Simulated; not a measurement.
An input and the part of its output that reports the observables at the nuclei.

The cell is a COD entry whose atoms were relaxed with PBE, the cell held.

```yaml
crystal:
  lattice:
    - [0.0, 2.9, 2.9]
    - [2.9, 0.0, 2.9]
    - [2.9, 2.9, 0.0]
  atoms:
    - { symbol: Sn, position: [0.5, 0.5, 0.5] }
    - { symbol: S, position: [0.0, 0.0, 0.0] }
kpoints:
  mp_grid: { grid: [13, 13, 13] }
scf:
  occupations: { method: fermi_dirac, width: 0.02 }
hamiltonian:
  xc: pbe
  pseudopotentials: { kind: paw_fr }
output:
  forces: true
  stress: true
  populations: true
  efg:
    quadrupole_moments_barn: { Sn: -0.132, S: -0.0694 }
    contact_densities: true
  write_density: true
  write_potential: true
  elf: true
  volumetric_format: npy
magnetization:
  noncollinear: true
  spin_orbit: true
```

The quadrupole moment typed for Sn is that of the 23.9 keV Mössbauer state of ¹¹⁹Sn; the ground state has I = 1/2 and no quadrupole moment.

```sh
dft run input.yaml --threads 1 --pin off --max-ram 3072MiB --backend cpu --events-out ev --progress --plain --runs-dir out
```

Of the output, the block on the nuclei alone is shown; the set-up, the SCF iterations, energies, forces and stress are cut.

```
--- PAW observables at the nuclei: V_zz in 10²¹ V/m², potentials from the cell's mean, atoms counted from 1 ---
  atom   1  Sn V_zz =    -0.000000   η = 0.0000   by run symmetry: forbidden   C_q = +0.0000 MHz
            electrostatic potential = -8177.666473 V   contact ρ = 1239804.355449 e/Å³
  atom   2  S  V_zz =    +0.000000   η = 0.0000   by run symmetry: forbidden   C_q = -0.0000 MHz
            electrostatic potential = -1635.195137 V   contact ρ = 19773.435540 e/Å³
```

Hardware: 1 thread of Intel Xeon Platinum 8488C (Sapphire Rapids) (x86_64; 16 cores open to the job, memory cap 3.0 GiB, no GPU), a shared host with a load of 0.4 a core. Wall time 26 s, CPU time 26 s, peak memory 0.69 GiB.
